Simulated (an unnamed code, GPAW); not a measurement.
**Ballistic transport through a C6 chain between two Au chains, from relaxation to T(E)**

How well does a C6 chain between two Au chains conduct once its atoms have relaxed, and how much do cheaper levels lose?

Method: unnamed-code plane waves; relaxation of the junction with the lead ends held; PAW set soft_1, in the first sound run; inputs show where later runs differ, in GPAW 26.7.0 and the unnamed code.

Report form: the programs' logs are mostly left out.

## Step 1: The structure

The cell holds 18 atoms: 12 Au and 6 C. Cell: a = 9.000 Å, b = 9.000 Å, c = 38.848 Å, α = 90.0°, β = 90.0°, γ = 90.0°. Regions: left lead, 6 atoms (6 Au); channel, 6 atoms (6 C); right lead, 6 atoms (6 Au). Vacuum lies along a and b. The structure is stacked along c, and the current runs across the ab planes.

## Step 2: Relaxing the atoms

Transmission follows bond lengths closely, so the atoms between the held lead ends are relaxed first, from a slightly shaken start that lets symmetry break.

File input.yaml:

```yaml
crystal:
  lattice:
    - [9.0, 0.0, 0.0]
    - [0.0, 9.0, 0.0]
    - [0.0, 0.0, 38.8482]
  atoms:
    - { symbol: Au, position: [0.5, 0.5, 0.0334635839] }
    - { symbol: Au, position: [0.5, 0.5, 0.1003907517] }
    - { symbol: Au, position: [0.5, 0.5, 0.1673179195] }
    - { symbol: Au, position: [0.5, 0.5, 0.2342450873] }
    - { symbol: Au, position: [0.4985588666, 0.4962330108, 0.3016926218] }
    - { symbol: Au, position: [0.4963072847, 0.5067130519, 0.368813056] }
    - { symbol: C, position: [0.4988024569, 0.5019017191, 0.4192587475] }
    - { symbol: C, position: [0.5094465647, 0.4969224511, 0.4504984069] }
    - { symbol: C, position: [0.5017258021, 0.4990681632, 0.4850125861] }
    - { symbol: C, position: [0.5016892477, 0.5035874695, 0.5154247308] }
    - { symbol: C, position: [0.4999916951, 0.5013165372, 0.5503392196] }
    - { symbol: C, position: [0.5000552415, 0.4974386117, 0.5820833753] }
    - { symbol: Au, position: [0.500625488, 0.4997956334, 0.6318891882] }
    - { symbol: Au, position: [0.502321535, 0.4978046564, 0.6993656253] }
    - { symbol: Au, position: [0.5, 0.5, 0.7657549127] }
    - { symbol: Au, position: [0.5, 0.5, 0.8326820805] }
    - { symbol: Au, position: [0.5, 0.5, 0.8996092483] }
    - { symbol: Au, position: [0.5, 0.5, 0.9665364161] }
kpoints:
  mp_grid: { grid: [1, 1, 2] }
hamiltonian:
  xc: pbe
  pseudopotentials: { kind: paw, paw: { folder: soft_1 } }
scf:
  occupations: { method: fermi_dirac, width: 0.1 }
relax:
  f_tol: 0.03
  max_steps: 80
  constraints: [{ sites: [0, 1, 2, 3, 14, 15, 16, 17] }]
```

Run with:

```
$ dft run input.yaml --threads 4 --pin off --max-ram 8192MiB --backend cpu --events-out ev --progress --plain --runs-dir out
```

Run time: 79 s. Hardware: 4 threads of Intel Xeon 6975P-C (Granite Rapids), shared host; peak memory 4.3 GiB; 5 min of CPU time.

The steps of the relaxation:

| step | energy less that of the first step (eV) | largest force component (eV/Å) |
| --- | --- | --- |
| 1 | 0.0000 | 7.5647 |
| 2 | -0.3818 | 1.8639 |
| 3 | -0.5316 | 0.9211 |
| 4 | -0.6452 | 0.5650 |
| 5 | -0.7184 | 0.2712 |
| 6 | -0.7494 | 0.1279 |
| 7 | -0.7515 | 0.0265 |
| 8 | -0.7515 | 0.0259 |
| 9 | -0.7520 | 0.0149 |
| 10 | -0.7522 | 0.0200 |

The atoms that moved most (Å):

| atom | dx | dy | dz | length |
| --- | --- | --- | --- | --- |
| Au5 | 0.244 | -0.720 | -0.028 | 0.761 |
| Au14 | 0.129 | -0.748 | -0.012 | 0.759 |
| Au6 | 0.045 | -0.117 | -0.071 | 0.144 |
| C10 | 0.007 | -0.126 | 0.032 | 0.130 |
| C7 | 0.020 | -0.067 | -0.092 | 0.116 |
| C11 | 0.023 | -0.109 | 0.009 | 0.111 |
| C8 | -0.061 | -0.068 | -0.042 | 0.101 |
| C9 | 0.007 | -0.086 | -0.050 | 0.100 |

The relaxed structure:

```cif
data_structure
_symmetry_space_group_name_H-M 'P 1'
_symmetry_Int_Tables_number 1
_cell_length_a 9.0000
_cell_length_b 9.0000
_cell_length_c 38.8482
_cell_angle_alpha 90.000
_cell_angle_beta 90.000
_cell_angle_gamma 90.000
_cell_volume 3146.70
loop_
_atom_site_label
_atom_site_type_symbol
_atom_site_fract_x
_atom_site_fract_y
_atom_site_fract_z
_atom_site_occupancy
Au1 Au 0.50000 0.50000 0.03346 1
Au2 Au 0.50000 0.50000 0.10039 1
Au3 Au 0.50000 0.50000 0.16732 1
Au4 Au 0.50000 0.50000 0.23425 1
Au5 Au 0.52567 0.41618 0.30098 1
Au6 Au 0.50134 0.49374 0.36699 1
C7 C 0.50103 0.49444 0.41689 1
C8 C 0.50265 0.48934 0.44941 1
C9 C 0.50246 0.48953 0.48373 1
C10 C 0.50246 0.48957 0.51625 1
C11 C 0.50253 0.48925 0.55056 1
C12 C 0.50156 0.49423 0.58308 1
Au13 Au 0.50172 0.49330 0.63299 1
Au14 Au 0.51662 0.41469 0.69905 1
Au15 Au 0.50000 0.50000 0.76575 1
Au16 Au 0.50000 0.50000 0.83268 1
Au17 Au 0.50000 0.50000 0.89961 1
Au18 Au 0.50000 0.50000 0.96654 1
```

This step gave:

| Quantity | Value |
| --- | --- |
| free energy | -159295.8099 eV |
| smearing term TS | 0.5838 eV |
| symmetry operations | 1 |

The relaxation lowered the energy of the cell by 0.752 eV.

## Step 3: Plane waves, PBE

A plane-wave run comes first: its basis does not favour the atoms, so it serves as the reference for the orbital bases.

This step: unnamed-code plane waves; Landauer transmission by layers, zero bias; PAW set soft_1 (unnamed code).

File input.yaml:

```yaml
crystal:
  lattice:
    - [9.0, 0.0, 0.0]
    - [0.0, 9.0, 0.0]
    - [0.0, 0.0, 38.8482]
  atoms:
    - { symbol: Au, position: [0.5, 0.5, 0.0334635839] }
    - { symbol: Au, position: [0.5, 0.5, 0.1003907517] }
    - { symbol: Au, position: [0.5, 0.5, 0.1673179195] }
    - { symbol: Au, position: [0.5, 0.5, 0.2342450873] }
    - { symbol: Au, position: [0.5256748098, 0.4161810475, 0.3009764785] }
    - { symbol: Au, position: [0.5013438198, 0.4937369043, 0.3669856043] }
    - { symbol: C, position: [0.5010340641, 0.4944360662, 0.4168949805] }
    - { symbol: C, position: [0.5026547363, 0.4893362433, 0.4494131875] }
    - { symbol: C, position: [0.502462476, 0.489534361, 0.4837268161] }
    - { symbol: C, position: [0.5024616627, 0.4895737624, 0.5162484213] }
    - { symbol: C, position: [0.5025333038, 0.4892498736, 0.5505634202] }
    - { symbol: C, position: [0.5015597845, 0.4942327944, 0.5830831616] }
    - { symbol: Au, position: [0.5017167167, 0.493295436, 0.6329903236] }
    - { symbol: Au, position: [0.5166200323, 0.4146908969, 0.6990523634] }
    - { symbol: Au, position: [0.5, 0.5, 0.7657549127] }
    - { symbol: Au, position: [0.5, 0.5, 0.8326820805] }
    - { symbol: Au, position: [0.5, 0.5, 0.8996092483] }
    - { symbol: Au, position: [0.5, 0.5, 0.9665364161] }
kpoints:
  mp_grid: { grid: [1, 1, 2] }
hamiltonian:
  xc: pbe
  pseudopotentials: { kind: paw, paw: { folder: soft_1 } }
scf:
  occupations: { method: fermi_dirac, width: 0.1 }
output:
  transmission:
    leads: [[0, 1]]
    e_range: [-2, 2]
    de: 0.025
    kmesh: [1, 1]
    reduced_basis: true
  write_potential: true
  write_density: true
  volumetric_format: npy
```

The job ended after 76 s (4 threads; peak memory 4.4 GiB; 3.7 min of CPU time).

This step gave:

* free energy: -159295.8097 eV
* lead level: 0 eV from the Fermi level
* transmission at the Fermi level (one spin): 0.08747
* open channels of the lead at the Fermi level (one spin): 1
* step of the potential along the lead: 48.4 meV
* offset of the lead: 0 Å
* filling of the lead less its bulk value, in size: 96.2 meV
* conductance: 0.1344 G₀

One spin. Transmission, zone mean against energy, zero at the Fermi level:

| energy (eV) | transmission, zone mean |
| --- | --- |
| -2.000 | 1.81 |
| -1.900 | 0.321 |
| -1.800 | 0.366 |
| -1.700 | 0.395 |
| -1.600 | 0.438 |
| -1.500 | 0.604 |
| -1.400 | 0.922 |
| -1.350 | 1.15 |
| -1.300 | 0.568 |
| -1.200 | 0.706 |
| -1.175 | 1.23 |
| -1.100 | 0.479 |
| -1.000 | 0.146 |
| -0.900 | 0.198 |
| -0.800 | 0.0870 |
| -0.700 | 0.0596 |
| -0.600 | 0.0431 |
| -0.500 | 0.0446 |
| -0.400 | 0.0709 |
| -0.300 | 0.192 |
| -0.200 | 0.412 |
| -0.125 | 1.02 |
| -0.100 | 0.795 |
| 0.000 | 0.0875 |
| 0.100 | 0.0275 |
| 0.200 | 0.0129 |
| 0.300 | 0.00745 |
| 0.400 | 0.00485 |
| 0.500 | 0.00344 |
| 0.600 | 0.00260 |
| 0.700 | 0.00206 |
| 0.800 | 0.00170 |
| 0.900 | 0.00146 |
| 1.000 | 0.00128 |
| 1.100 | 0.00116 |
| 1.200 | 0.00107 |
| 1.300 | 0.00101 |
| 1.400 | 9.7e-4 |
| 1.500 | 9.5e-4 |
| 1.600 | 9.4e-4 |
| 1.700 | 9.5e-4 |
| 1.800 | 9.7e-4 |
| 1.900 | 0.00100 |
| 2.000 | 0.00105 |

One spin. The open channels, zone mean by energy, zero at the Fermi level:

| energy (eV) | open channels, zone mean |
| --- | --- |
| -2.000 | 3 |
| -1.900 | 3 |
| -1.800 | 3 |
| -1.700 | 3 |
| -1.600 | 3 |
| -1.500 | 3 |
| -1.400 | 5 |
| -1.300 | 5 |
| -1.200 | 5 |
| -1.100 | 5 |
| -1.000 | 6 |
| -0.900 | 4 |
| -0.800 | 4 |
| -0.700 | 4 |
| -0.600 | 4 |
| -0.500 | 4 |
| -0.400 | 4 |
| -0.300 | 4 |
| -0.200 | 3 |
| -0.100 | 1 |
| 0.000 | 1 |
| 0.100 | 1 |
| 0.200 | 1 |
| 0.300 | 1 |
| 0.400 | 1 |
| 0.500 | 1 |
| 0.600 | 1 |
| 0.700 | 1 |
| 0.800 | 1 |
| 0.900 | 1 |
| 1.000 | 1 |
| 1.100 | 1 |
| 1.200 | 1 |
| 1.300 | 1 |
| 1.400 | 1 |
| 1.500 | 1 |
| 1.600 | 1 |
| 1.700 | 1 |
| 1.800 | 1 |
| 1.900 | 1 |
| 2.000 | 1 |

Crystal 0, spin -, k parallel (0, 0); distinct values, listed up to 1.5 1/Å. Im kz of the slowest decaying states against energy, zero at the Fermi level:

| energy (eV) | decay 1 (Å⁻¹) | decay 2 (Å⁻¹) | decay 3 (Å⁻¹) | decay 4 (Å⁻¹) |
| --- | --- | --- | --- | --- |
| -2.0000 | 0.629 | 0.717 | 0.718 | 1.45 |
| -1.7500 | 0.540 | 0.555 | 0.556 | 1.43 |
| -1.5000 | 0.249 | 0.250 | 0.429 | 1.41 |
| -1.2500 | 0.270 | 1.39 | 1.39 | 1.39 |
| -1.0000 | 1.36 | 1.37 | 1.37 | 1.47 |
| -0.7500 | 0.387 | 0.387 | 1.34 | 1.34 |
| -0.5000 | 0.582 | 0.582 | 1.31 | 1.32 |
| -0.2500 | 0.700 | 0.700 | 1.29 | 1.30 |
| 0.0000 | 0.121 | 0.122 | 0.246 | 0.785 |
| 0.2500 | 0.210 | 0.210 | 0.355 | 0.851 |
| 0.5000 | 0.263 | 0.263 | 0.434 | 0.904 |
| 0.7500 | 0.300 | 0.3 | 0.497 | 0.948 |
| 1.0000 | 0.327 | 0.327 | 0.547 | 0.985 |
| 1.2500 | 0.346 | 0.346 | 0.590 | 1.02 |
| 1.5000 | 0.360 | 0.360 | 0.625 | 1.04 |
| 1.7500 | 0.368 | 0.368 | 0.656 | 1.06 |
| 2.0000 | 0.370 | 0.371 | 0.682 | 1.03 |

Crystal 0, spin -, k parallel (0, 0). Table of Re kz of states that move upwards by energy, zero at the Fermi level:

| energy (eV) | channel 1 (Å⁻¹) | channel 2 (Å⁻¹) | channel 3 (Å⁻¹) | channel 4 (Å⁻¹) | channel 5 (Å⁻¹) | channel 6 (Å⁻¹) |
| --- | --- | --- | --- | --- | --- | --- |
| -2.000 | -0.694 | -0.693 | 0.644 | - | - | - |
| -1.800 | -0.630 | -0.629 | 0.672 | - | - | - |
| -1.600 | -0.569 | -0.569 | 0.701 | - | - | - |
| -1.400 | -0.512 | -0.511 | 0.231 | 0.232 | 0.732 | - |
| -1.200 | -0.455 | -0.454 | 0.581 | 0.581 | 0.766 | - |
| -1.000 | -0.398 | -0.397 | 0.203 | 0.805 | 0.888 | 0.889 |
| -0.800 | -0.340 | -0.339 | 0.365 | 0.853 | - | - |
| -0.600 | -0.277 | -0.277 | 0.472 | 0.914 | - | - |
| -0.400 | -0.207 | -0.206 | 0.554 | 1.00 | - | - |
| -0.200 | -0.111 | -0.110 | 0.619 | - | - | - |
| 0.000 | 0.670 | - | - | - | - | - |
| 0.200 | 0.712 | - | - | - | - | - |
| 0.400 | 0.747 | - | - | - | - | - |
| 0.600 | 0.777 | - | - | - | - | - |
| 0.800 | 0.804 | - | - | - | - | - |
| 1.000 | 0.828 | - | - | - | - | - |
| 1.200 | 0.851 | - | - | - | - | - |
| 1.400 | 0.872 | - | - | - | - | - |
| 1.600 | 0.893 | - | - | - | - | - |
| 1.800 | 0.912 | - | - | - | - | - |
| 2.000 | 0.931 | - | - | - | - | - |

The electrostatic potential energy of an electron (with the applied field's), less the Fermi level, planar mean oscillates, so the rows of the table below give means over windows of 2.52 Å about each position, cut where the curve ends. Its first 14 maxima inside the range that stand out by 2 % of the span (Å: eV): 2.6: 6.09, 5.2: 6.08, 7.8: 6.08, 10.4: 5.98, 12.9: 5.88, 15.4: 5.89, 16.8: 5.73, 18.1: 5.65, 19.4: 5.62, 20.7: 5.66, 22.0: 5.73, 23.5: 5.89, 25.9: 5.89, 28.5: 5.98. Its first 14 minima: 1.3: 4.52, 3.9: 4.49, 6.5: 4.53, 9.1: 4.45, 11.7: 4.43, 14.2: 4.33, 16.3: 5.15, 17.6: 5.11, 18.8: 5.03, 20.0: 5.03, 21.3: 5.11, 22.6: 5.15, 24.6: 4.33, 27.2: 4.43.

Table of electrostatic potential energy of an electron (with the applied field's), less the Fermi level, planar mean by z; means over each step:

| z (Å) | electrostatic potential energy of an electron (with the applied field's), less the Fermi level, planar mean (eV) |
| --- | --- |
| 1.26 | 5.29 |
| 3.78 | 5.27 |
| 6.30 | 5.30 |
| 8.82 | 5.23 |
| 11.34 | 5.19 |
| 13.86 | 5.10 |
| 16.38 | 5.47 |
| 18.90 | 5.32 |
| 21.42 | 5.39 |
| 23.94 | 5.08 |
| 26.46 | 5.16 |
| 28.98 | 5.23 |
| 31.50 | 5.32 |
| 34.02 | 5.31 |
| 36.54 | 5.33 |

The valence density, planar mean oscillates, so the rows of the table below give means over windows of 2.59 Å about each position, cut where the curve ends. Its first 14 maxima inside the range that stand out by 2 % of the span (Å: e/Å³): 1.3: 0.213, 3.9: 0.213, 6.5: 0.213, 9.1: 0.212, 11.7: 0.213, 14.2: 0.214, 17.1: 0.0416, 19.6: 0.0405, 21.7: 0.0416, 24.6: 0.214, 27.2: 0.213, 29.8: 0.212, 32.4: 0.213, 35.0: 0.213. Its minima: 2.6: 0.0153, 5.2: 0.0150, 7.8: 0.0153, 10.4: 0.0147, 12.9: 0.0157, 15.4: 0.0254, 18.1: 0.0346, 20.7: 0.0346, 23.5: 0.0254, 25.9: 0.0157, 28.5: 0.0148, 31.1: 0.0153, 33.7: 0.0150, 36.3: 0.0153.

Valence density, planar mean against z; means over each step:

| z (Å) | valence density, planar mean (e/Å³) |
| --- | --- |
| 1.29 | 0.0905 |
| 3.88 | 0.0904 |
| 6.47 | 0.0907 |
| 9.06 | 0.0904 |
| 11.65 | 0.0909 |
| 14.24 | 0.0915 |
| 16.84 | 0.0373 |
| 19.42 | 0.0378 |
| 22.02 | 0.0373 |
| 24.60 | 0.0914 |
| 27.20 | 0.0909 |
| 29.78 | 0.0904 |
| 32.38 | 0.0907 |
| 34.97 | 0.0904 |
| 37.55 | 0.0950 |

The largest of the program's own error estimates on the conductance is 348 %. T at the Fermi level is 0.0875; the potential still steps by 48.4 meV from one lead period to the next, more than the program accepts for a lead, so the cell is too short for a firm reference, and the program's own error estimates apply.

## Step 4: Double-zeta polarised basis

The script solves lead and junction separately, takes H and S in the orbital basis, and joins semi-infinite leads through their self-energies; the dzp basis is the working standard.

This step: GPAW LCAO, PAW setups; Landauer transmission from Green's functions with principal layers (ASE), zero bias (GPAW 26.7.0).

File run.py:

```python
import json
import numpy as np
from ase import Atoms
from ase.transport.calculators import TransportCalculator
from gpaw import GPAW, FermiDirac
from gpaw.lcao.tools import get_lcao_hamiltonian
from scipy.linalg import eigh

# The junction with lead layers at both ends, along the third cell vector
device = Atoms(
    ['Au', 'Au', 'Au', 'Au', 'Au', 'Au', 'C', 'C', 'C', 'C', 'C', 'C', 'Au', 'Au', 'Au', 'Au', 'Au', 'Au'],
    positions=[
        [4.50000, 4.50000, 1.30000],
        [4.50000, 4.50000, 3.90000],
        [4.50000, 4.50000, 6.50000],
        [4.50000, 4.50000, 9.10000],
        [4.73107, 3.74563, 11.69239],
        [4.51209, 4.44363, 14.25673],
        [4.50931, 4.44992, 16.19562],
        [4.52389, 4.40403, 17.45889],
        [4.52216, 4.40581, 18.79192],
        [4.52215, 4.40616, 20.05532],
        [4.52280, 4.40325, 21.38840],
        [4.51404, 4.44810, 22.65173],
        [4.51545, 4.43966, 24.59053],
        [4.64958, 3.73222, 27.15693],
        [4.50000, 4.50000, 29.74820],
        [4.50000, 4.50000, 32.34820],
        [4.50000, 4.50000, 34.94820],
        [4.50000, 4.50000, 37.54820]],
    cell=[[9.0, 0.0, 0.0], [0.0, 9.0, 0.0], [0.0, 0.0, 38.8482]],
    pbc=True)

# One principal layer of the lead: the first 3 atoms of the device
lead = Atoms(
    ['Au', 'Au', 'Au'],
    positions=[
        [4.50000, 4.50000, 1.30000],
        [4.50000, 4.50000, 3.90000],
        [4.50000, 4.50000, 6.50000]],
    cell=[[9.0, 0.0, 0.0], [0.0, 9.0, 0.0], [0.0, 0.0, 7.8]],
    pbc=True)

settings = dict(mode='lcao', basis='dzp', xc='PBE', h=0.2,
                occupations=FermiDirac(0.1), maxiter=250,
                mixer=dict(beta=0.1, nmaxold=8, weight=100.0),
                convergence=dict(density=0.0001))
energies = np.arange(-2, 2 + 1e-9, 0.025)
eta = 0.0001
n1, n2 = 1, 1
# k and -k transmit alike, so half of the mesh across the current serves
mesh = [(i, j) for i in range(n1) for j in range(n2) if (i, j) <= (-i % n1, -j % n2)]
weights = np.array([1 if (i, j) == (-i % n1, -j % n2) else 2 for i, j in mesh]) / (n1 * n2)

# [... helper functions left out ...]
fermi_lead = ground_state(lead, (1, 1, 15), 'lead.txt')
fermi_device = ground_state(device, (1, 1, 2), 'device.txt')
# [... loop over the mesh left out, but for ...]
        # Shift the lead onto the potential of the device's first layer
        shift = ((H[:, 0, 0] - H0[:, 0, 0]) / S0[0, 0]).real.mean()
# [...]
kT = 8.617333e-5 * 300
bias = [0.1, 0.2, 0.5, 1.0, 1.5, 2.0]
# [... integrals and printing left out ...]
```

Run with:

```
$ OMP_NUM_THREADS=1 OPENBLAS_NUM_THREADS=1 python run.py
```

This step gave:

| Quantity | Value |
| --- | --- |
| conductance | 0.1234 G₀ |
| largest coupling past the next principal layer | 2.46e-7 eV |
| largest misfit of the first principal layer | 0.1187 eV |
| shift that aligns the lead | 0.001461 eV |
| basis functions of the junction | 258 |
| basis functions of a principal layer | 45 |
| transmission at the Fermi level (one spin) | 0.07577 |

One spin. Table of transmission, zone mean by energy, zero at the Fermi level:

| energy (eV) | transmission, zone mean |
| --- | --- |
| -2.000 | 1.90 |
| -1.900 | 0.421 |
| -1.875 | 0.549 |
| -1.800 | 0.229 |
| -1.700 | 0.268 |
| -1.600 | 0.273 |
| -1.500 | 0.305 |
| -1.400 | 0.371 |
| -1.300 | 0.409 |
| -1.200 | 1.06 |
| -1.100 | 0.182 |
| -1.025 | 0.723 |
| -1.000 | 0.411 |
| -0.900 | 0.0746 |
| -0.800 | 0.182 |
| -0.700 | 0.0383 |
| -0.600 | 0.0263 |
| -0.500 | 0.0287 |
| -0.400 | 0.0529 |
| -0.300 | 0.176 |
| -0.200 | 0.460 |
| -0.125 | 1.11 |
| -0.100 | 0.820 |
| 0.000 | 0.0758 |
| 0.100 | 0.0230 |
| 0.200 | 0.0106 |
| 0.300 | 0.00593 |
| 0.400 | 0.00375 |
| 0.500 | 0.00256 |
| 0.600 | 0.00186 |
| 0.700 | 0.00141 |
| 0.800 | 0.00112 |
| 0.900 | 9.0e-4 |
| 1.000 | 7.5e-4 |
| 1.100 | 6.4e-4 |
| 1.200 | 5.6e-4 |
| 1.300 | 5.0e-4 |
| 1.400 | 4.6e-4 |
| 1.500 | 4.2e-4 |
| 1.600 | 3.9e-4 |
| 1.700 | 3.7e-4 |
| 1.800 | 3.6e-4 |
| 1.900 | 3.5e-4 |
| 2.000 | 3.4e-4 |

Not self-consistent under bias; the bias window is split evenly. The current through one cell, from the zero-bias transmission by bias:

| bias (V) | current through one cell, from the zero-bias transmission (μA) |
| --- | --- |
| 0.100 | 1.11 |
| 0.200 | 3.09 |
| 0.500 | 10.2 |
| 1.000 | 12.5 |
| 1.500 | 13.3 |
| 2.000 | 15.8 |

Table of transmission of the three most open eigenchannels by energy, zero at the Fermi level:

| energy (eV) | channel 1 | channel 2 | channel 3 |
| --- | --- | --- | --- |
| -2.000 | 0.994 | 0.901 | 1.8e-4 |
| -1.800 | 0.171 | 0.0584 | 1.6e-4 |
| -1.600 | 0.157 | 0.117 | 8.5e-5 |
| -1.400 | 0.260 | 0.110 | 1.9e-4 |
| -1.200 | 0.721 | 0.342 | 1.6e-6 |
| -1.000 | 0.352 | 0.0588 | 3.9e-6 |
| -0.800 | 0.133 | 0.0485 | 4.3e-7 |
| -0.600 | 0.0178 | 0.00846 | 4.4e-5 |
| -0.400 | 0.0418 | 0.0111 | 9.9e-6 |
| -0.200 | 0.421 | 0.0389 | 1.5e-7 |
| 0.000 | 0.0758 | 3.0e-12 | 0 |
| 0.200 | 0.0106 | 0 | 0 |
| 0.400 | 0.00375 | 0 | 0 |
| 0.600 | 0.00186 | 0 | 0 |
| 0.800 | 0.00112 | 0 | 0 |
| 1.000 | 7.5e-4 | 0 | 0 |
| 1.200 | 5.6e-4 | 0 | 0 |
| 1.400 | 4.6e-4 | 0 | 0 |
| 1.600 | 3.9e-4 | 0 | 0 |
| 1.800 | 3.6e-4 | 0 | 0 |
| 2.000 | 3.4e-4 | 0 | 0 |

At the Fermi level T is 0.0758 against 0.0875 in plane waves. Couplings past the next layer reach 2.5e-7 eV, small enough to drop; the matrix elements of the cell's first layer differ from the bulk lead's by up to 0.12 eV. That layer keeps its own values in the calculation, and only beyond it is the lead taken as perfect. The Fermi levels of lead and junction count from different zeros of potential, one for each periodic cell; with both set to zero, the small remaining shift is what aligns them. Without spin-orbit coupling, which is large for these atoms, channel counts and T are those of the scalar-relativistic bands. By hand: G = 0.1234 × 77.48 μS = 9.56 μS, a resistance of 105 kΩ; at 0.1 V a linear junction would pass 0.956 μA, and the integral over the bias window gives 1.11 μA.

(Continued in part 2 of 2.)

[Logs are printed without paths, hosts, clocks, repeated set-up lines and the standing remarks that a program may print on its own settings, such as how far it seeks lower states.]

[Hosts, paths, dates, database ids (printed as entryN), source tags and the programs' standing remarks are cut or masked in the printed files.]
